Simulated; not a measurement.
Electric field gradients in LiNbO3 at a changed volume

The cell is a COD entry, relaxed with PBE at fixed cell and then changed (volume scaled by 0.98, ions relaxed).

Space group R-3c:H (No. 167); a = 5.1033, c = 13.4081 Å, γ = 120.00°.

| site | Wyckoff | site symmetry | x | y | z |
| --- | --- | --- | --- | --- | --- |
| Li | 6a | 32 | 0.0000 | 0.0000 | 0.2500 |
| Nb | 6b | -3. | 0.0000 | 0.0000 | 0.0000 |
| O | 18e | .2 | 0.0352 | 0.3333 | 0.0833 |

One atom of each set is listed; the run and its k-mesh use a cell of 10 atoms with edges of 5.35, 5.35, 5.35 Å.

Method: Kohn–Sham DFT, PBE, plane waves and PAW, scalar-relativistic, 420 eV cutoff, Γ-centred 7×7×7 k-points, Fermi–Dirac smearing 0.02 eV.

C_Q = eQV_zz/h, which is 24.18 MHz for Q = 1 b and V_zz = 10²¹ V/m²; η = (V_xx − V_yy)/V_zz.

⁶Li: I = 1, Q = -0.8080 mb; 93Nb: I = 9/2, Q = -320.0 mb; ¹⁷O: I = 5/2, Q = -25.58 mb. Nuclear quadrupole moments: year-2017 set (Pyykkö).

Problem. Which values are expected at the nuclei?

Solution. 

| site | atoms | first shell | V_zz (10²¹ V/m²) | η | C_Q (MHz) |
| --- | --- | --- | --- | --- | --- |
| Li | 2 | 3 O at 1.88 Å; also 6 O at 2.76 Å | 0.29 | 0.00 | -0.006 |
| Nb | 2 | 6 O at 1.97 Å | 0.49 | 0.00 | -3.81 |
| O | 6 | 1 Li at 1.88 Å, 2 Nb at 1.97 Å; also 2 Li at 2.76 Å | 0.68 | 0.89 | -0.420 |

An axis of threefold or higher order runs through Li and Nb, so V_zz lies along it and η is zero.

This high-symmetry form of LiNbO3 is unstable when cold, to polar shifts of Li and Nb. The symmetry of the cell holds that distortion back, wholly or in part, and it would change the field gradients, the more the larger the distortion. Without spin–orbit coupling (the program notes it for Nb) the gradients can shift by some per cent, and by up to a factor of two, as the program warns. With these PAW files V_zz is typically within 2 to 3 % of all-electron values, but misses above 10 % occur on Li. At this changed cell the PBE pressure is 13 GPa.

The relaxation (4 steps) took 10 s of wall time (37 s of CPU time) and 0.55 GiB at its peak, on 4 threads of Arm Neoverse V1 (aarch64; 8 cores open to the job, memory cap 8.0 GiB, no GPU), a shared host with a load of 0.4 a core.
